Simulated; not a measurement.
This is a single-point calculation with a PAW code on CaTiO3, cubic perovskite; the level of theory is HSE06. The cell was relaxed with r2SCAN and then strained (uniaxial -1.0 % along z, other directions held), with the atoms relaxed again with r2SCAN; k points keep the names of the unstrained zone.

Input (YAML):
```yaml
crystal:
  lattice:
    - [3.8520182937, 0.0, 0.0]
    - [0.0, 3.8520182937, 0.0]
    - [0.0, 0.0, 3.8134981108]
  atoms:
    - { symbol: Ca, position: [0.0, 0.0, 0.0] }
    - { symbol: Ti, position: [0.5, 0.5, 0.5] }
    - { symbol: O, position: [0.5, 0.5, 0.0] }
    - { symbol: O, position: [0.5, 0.0, 0.5] }
    - { symbol: O, position: [0.0, 0.5, 0.5] }
kpoints:
  mp_grid: { grid: [4, 4, 4] }
  band_path:
    path: [[0.0, 0.0, 0.0], [0.0, 0.5, 0.0], [0.5, 0.5, 0.0], [0.5, 0.5, 0.5]]
    npoints: 1
hamiltonian:
  xc: hse06
scf:
  occupations: { method: fixed }
  n_extra_bands: 5
output:
  forces: true
  stress: true
  eigenvalues: true
  write_density: true
  write_potential: true
  elf: true
  volumetric_format: npy
```

Wall time 22 s on 1 × NVIDIA H100 80GB HBM3 with 2 threads of AMD EPYC 7R13 Processor (Zen 3), with other jobs on the host, load about 0.6 per core; peak host memory 1.7 GiB.

What the program printed (shortened):
```
scf.n_extra_bands = 5 over 20 filled bands (N_el = 40.0): the run solves 25 bands
Pseudopotential: Ca, paw, valence charge 10, recommended cutoff 420 eV (normal)
Pseudopotential: Ti, paw, valence charge 12, recommended cutoff 420 eV (normal)
Pseudopotential: O, paw, valence charge 6, recommended cutoff 420 eV (normal)
Functional definition: HSE06
Crystal: 5 atoms, lattice volume = 56.585 Å³
Basis set: ecut = 420 eV, 1117 PW (Γ)
Symmetry: 16 space group operations
Space group: P4/mmm (ITA 123)
k-points: 18 of 64
Exchange kernel: α = 0.2500, screened, ω = 0.2079 Å⁻¹, Wigner–Seitz truncation, v(0) = 1030.6018 eV·Å³, q-mesh 4×4×4
hybrid outer 1: dexx = +3.480e-2 eV, tail = 1.29e-4 eV
hybrid outer 2: dexx = +2.673e-6 eV, tail = 5.69e-8 eV, Δε = 5.15e-3 eV
NSCF: frozen V_eff on 4 k-points
Free energy (F): -6026.747628 eV
Fermi energy:    8.615876 eV
--- Stress (GPa, compression-positive) ---
       -0.295719       0.000000       0.000000
        0.000000      -0.295719       0.000000
        0.000000       0.000000       2.457100
  P = ⅓ Tr σ = 0.6219 GPa (6.219 kbar)
```

The file bands.tsv (bands near the Fermi energy, numbered from 0, rounded):
```tsv
# k_distance	band_15	band_16	band_17	band_18	band_19	band_20	band_21	band_22	band_23
# fermi_ev = 8.615876
# [0, 0, 0] at k_distance = 0.000000
# [0, 0.5, 0] at k_distance = 0.815571
# [0.5, 0.5, 0] at k_distance = 1.631141
# [0.5, 0.5, 0.5] at k_distance = 2.454950
# levels_relative_to = fermi_ev
0.000	-1.343	-1.312	-0.512	-0.512	-0.510	3.403	3.417	3.417	6.022
0.816	-2.830	-2.804	-2.150	-0.835	-0.825	3.630	5.658	5.665	6.140
1.631	-3.111	-2.202	-2.202	-1.970	-0.125	5.673	5.673	6.199	7.335
2.455	-4.833	-4.831	-0.021	0.000	0.000	6.488	6.547	6.547	7.726
```
In order the rows are Γ, X, M, R.

Planar averages along the third cell vector, from rho_z.tsv and v_z.tsv (valence density with its augmentation; electrostatic potential energy of an electron, of which only differences have a meaning):
```tsv
z (Å)	ρ (e/Å³)	v_es (eV)
0.00	1.023	-0.06
0.28	0.808	2.14
0.42	0.601	4.39
0.71	0.278	8.89
0.99	0.207	9.94
1.27	0.427	7.35
1.41	0.706	4.38
1.69	1.430	-0.66
1.98	1.638	-1.91
2.26	1.078	1.56
2.40	0.706	4.38
2.68	0.270	9.23
2.97	0.212	9.87
3.25	0.410	6.89
3.39	0.601	4.39
3.67	0.965	0.51
```

The HSE06 gap is indirect, 3.40 eV (R to Γ), below the direct gap of 3.91 eV at Γ. With the atoms held, the mean pressure is +0.6 GPa (compression positive). The stress of a hybrid is loosely converged here.

No spin polarisation. The prototype was imposed, so other structures may be more stable.

The meshes of the hybrids are coarse, so their gaps aren't converged to the digits shown.
